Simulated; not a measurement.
Input

```yaml
crystal:
  lattice:
    - [2.7291648205, 0.0, 0.0]
    - [-1.3645824103, 2.3635260657, 0.0]
    - [0.0, 0.0, 4.586553933]
  atoms:
    - { symbol: Pd, position: [0.3333333333, 0.6666666667, 0.25], spin: 0.313 }
    - { symbol: Pd, position: [0.6666666667, 0.3333333333, 0.75], spin: 0.313 }
hamiltonian:
  xc: pbe
  pseudopotentials:
    kind: paw
    paw:
      Pd: "pseudopotentials/Pd.paw"
basis:
  ecutwfc: 420
  fft_grid_basis: typed
kpoints:
  mp_grid: { grid: [21, 21, 11], shift: [0, 0, 0] }
magnetization:
  spin_polarized: true
scf:
  occupations: { method: fermi_dirac, width: 0.05 }
output:
  stress: true
```

Terminal output

```
Engine: dft, x86_64-unknown-linux-gnu
Pseudopotentials: kind: paw
Pseudopotential: Pd, paw, valence charge 18, recommended cutoff 420 eV (normal) 
Functional definition: PBE
  parameter kappa = 0.804
  parameter beta = 0.06672455060314922
  exchange = pbe_x(kappa = kappa, mu = beta*pi^2/3)
  correlation = pbe_c(beta = beta)
Crystal: 2 atoms, lattice volume = 29.585 Å³
Basis set: ecut = 420 eV, 573 PW (Γ)
Bands: 23, of which v1, the nominal top of the filled ones, is band 18 counted from 1 (17 counted from 0)
Symmetry: 24 space group operations
Space group: P63/mmc (ITA 194), of the structure as read, at distance tolerance 3.1e-5 Å
Magnetic group: BNS 194.263 (UNI 1493), of the structure as read, at distance tolerance 3.1e-5 Å
k-points: 288 of 4851
Non-local potential: Pd, projectors of the file, l = 0: 2, l = 1: 2, l = 2: 2, l = 3: 1
PAW form: soft (Blöchl's): semilocal exchange-correlation on the pseudo side does not see the compensation charge
PAW one-centre angular grid: Pd, 590 points (default); XC on 64 Gauss nodes
Initial density: superposition of atomic densities (chi_scale 0.1, normalization cell)
Starting moments: Σ|m| = 0.626 μB on 2 of 2 sites
Initial wavefunctions: pseudopotential atomic-orbital guess
Functional: x = pbe(κ = 0.804, μ = 0.2195149727645171), c = pbe(β = 0.06672455060314922)
SCF iter   1: F=—  HF=-13947.413350 eV  |F-HF|=—  |Δ(HF+E_count)|=         —  Δρ=8.00e-2 (↑8.00e-2 ↓7.23e-2)  dr2=6.83e0  dr2_m=1.05e-2  M=0.466 μB ∫|m|=0.472 μB  β_m=0.30  ethr=3.10e-3  ⟨swp⟩=5.2  Hψ=56983  notcnv=0
spin=Collinear: Kerker preconditioning applied to the charge; magnetization (m = ρ↑ − ρ↓) channel mixes plain (no charge-response kernel on spin).
SCF iter   2: F=—  HF=-13946.218050 eV  |F-HF|=—  |Δ(HF+E_count)|=    1.20e0  Δρ=4.66e-2 (↑4.66e-2 ↓4.29e-2)  dr2=2.35e0  dr2_m=4.91e-3  M=0.464 μB ∫|m|=0.476 μB  β_m=0.30  ethr=3.10e-3  ⟨swp⟩=2.5  Hψ=26559  notcnv=0  defer=193
spin-set hold released at iteration 2 (site moments show no strong build): the magnetisation degrees of freedom join the quasi-Newton model from the next iteration; the mixer history was kept
SCF iter   3: F=—  HF=-13945.621117 eV  |F-HF|=—  |Δ(HF+E_count)|=   5.97e-1  Δρ=1.61e-2 (↑1.33e-2 ↓1.61e-2)  dr2=9.93e-2  dr2_m=1.63e-3  M=0.478 μB ∫|m|=0.494 μB  β_m=0.30  ethr=3.10e-3  ⟨swp⟩=2.2  Hψ=21491  notcnv=0  defer=193
SCF iter   4: F=—  HF=-13945.623795 eV  |F-HF|=—  |Δ(HF+E_count)|=   2.68e-3  Δρ=4.22e-3 (↑3.69e-3 ↓4.22e-3)  dr2=4.98e-3  dr2_m=2.43e-3  M=0.506 μB ∫|m|=0.520 μB  β_m=0.65  ethr=2.76e-4  ⟨swp⟩=2.0  Hψ=29719  notcnv=0  defer=230
SCF iter   5: F=—  HF=-13945.626665 eV  |F-HF|=—  |Δ(HF+E_count)|=   2.87e-3  Δρ=2.08e-3 (↑1.68e-3 ↓2.08e-3)  dr2=9.30e-4  dr2_m=5.59e-4  M=0.496 μB ∫|m|=0.517 μB  β_m=0.82  ethr=1.38e-5  ⟨swp⟩=2.0  Hψ=20943  notcnv=0  defer=230
SCF iter   6: F=—  HF=-13945.627553 eV  |F-HF|=—  |Δ(HF+E_count)|=   8.89e-4  Δρ=3.25e-4 (↑3.25e-4 ↓2.62e-4)  dr2=5.09e-5  dr2_m=9.08e-6  M=0.483 μB ∫|m|=0.511 μB  β_m=0.91  ethr=2.58e-6  ⟨swp⟩=2.0  Hψ=20462  notcnv=0  defer=230
SCF iter   7: F=—  HF=-13945.627574 eV  |F-HF|=—  |Δ(HF+E_count)|=   2.07e-5  Δρ=1.60e-4 (↑1.25e-4 ↓1.60e-4)  dr2=2.91e-6  dr2_m=4.72e-6  M=0.477 μB ∫|m|=0.505 μB  β_m=0.96  ethr=1.41e-7  ⟨swp⟩=2.3  Hψ=18305  notcnv=0  defer=230
SCF iter   8: F=—  HF=-13945.627579 eV  |F-HF|=—  |Δ(HF+E_count)|=   4.53e-6  Δρ=1.20e-4 (↑1.16e-4 ↓1.20e-4)  dr2=1.64e-7  dr2_m=3.71e-6  M=0.473 μB ∫|m|=0.500 μB  β_m=0.98  ethr=8.08e-9  ⟨swp⟩=2.0  Hψ=18465  notcnv=0  defer=230
SCF iter   9: F=—  HF=-13945.627583 eV  |F-HF|=—  |Δ(HF+E_count)|=   4.31e-6  Δρ=1.06e-4 (↑1.06e-4 ↓9.13e-5)  dr2=1.47e-7  dr2_m=2.58e-6  M=0.467 μB ∫|m|=0.494 μB  β_m=0.99  ethr=2.78e-10  ⟨swp⟩=4.0  Hψ=42365  notcnv=0
SCF iter  10: F=—  HF=-13945.627591 eV  |F-HF|=—  |Δ(HF+E_count)|=   8.18e-6  Δρ=3.58e-5 (↑1.82e-5 ↓3.58e-5)  dr2=2.19e-7  dr2_m=1.52e-7  M=0.446 μB ∫|m|=0.471 μB  β_m=0.99  ethr=4.07e-10  ⟨swp⟩=3.0  Hψ=28782  notcnv=0  defer=230
SCF iter  11: F=—  HF=-13945.627592 eV  |F-HF|=—  |Δ(HF+E_count)|=   5.41e-7  Δρ=6.53e-6 (↑4.36e-6 ↓6.53e-6)  dr2=1.01e-8  dr2_m=5.31e-9  M=0.440 μB ∫|m|=0.465 μB  β_m=1.00  ethr=2.78e-10  ⟨swp⟩=2.0  Hψ=44909  notcnv=0
SCF iter  12: F=-13945.627592 eV  HF=-13945.627592 eV  |F-HF|=5.82e-11  |Δ(HF+E_count)|=   2.60e-8  Δρ=8.65e-7 (↑7.38e-7 ↓8.65e-7)  dr2=3.85e-10  dr2_m=1.22e-11  M=0.438 μB ∫|m|=0.463 μB  ethr=2.80e-11  ⟨swp⟩=3.1  Hψ=36711  notcnv=0
SCF 1 converged in 12 iterations: F = -13945.627592 eV  dr2 = 3.85e-10
SCF converged after 12 iterations
Magnetization: 0.4384 μB (18.2192 up, 17.7808 down)
Absolute magnetization: 0.4633 μB (∫|ρ↑−ρ↓|, with the PAW one-centre terms)
Spin contamination: 0.0011 ħ² per cell (⟨S²⟩ above its minimum at these occupations)
Per-site moments (μB) at R_I (Å): [(0.22435884219947813, 1.1257804884639193), (0.22435884219947833, 1.1257804884639193)]
Free energy (F): -13945.627592 eV
Harris-Foulkes:  -13945.627592 eV  (|F-HF|=5.82e-11)
Internal energy: -13945.589913 eV  (E = F + TS)
E sigma→0 (E₀):  -13945.608752 eV
Entropy (-TS):   -0.037679 eV (-18.840 meV/atom)
Fermi energy:    19.757172 eV
--- Per-component energies (eV) ---
  E_band       = -274.572476
  E_kinetic    = 1028.188476
  E_local      = -3508.301096  (includes V_loc(G=0)·N_el)
  E_nonlocal   = 434.444674
  E_hartree    = 1426.917240
  E_xc         = -337.737451
  E_vxc        = -423.788688  (∫ρ·V_xc dr)
  E_paw        = -7500.555570  (= ΣΔE_a)
  E_vpaw       = -658.950147  (= ΣTr[D̂ρ^β])
  E_aug_tail   = 0.000450  (compensation charges beyond the density's cutoff)
  E_ewald      = -5488.546636
  E_smearing   = -0.037679  (= −TS)
  E_closure    = 0.000000  (closes the sum)
  Σ components = -13945.627592   (vs F -13945.627592, Δ=0.00e0)
--- Stress (GPa, compression-positive) ---
        8.011146       0.000000       0.000000
        0.000000       8.011146       0.000000
        0.000000       0.000000       6.843909
  P = ⅓ Tr σ = 7.6221 GPa (76.221 kbar)
```

Run time: the PBE equation of state behind this (2 atoms in its input) took 38 s of wall time on one thread (processor not recorded). The program was a development build.
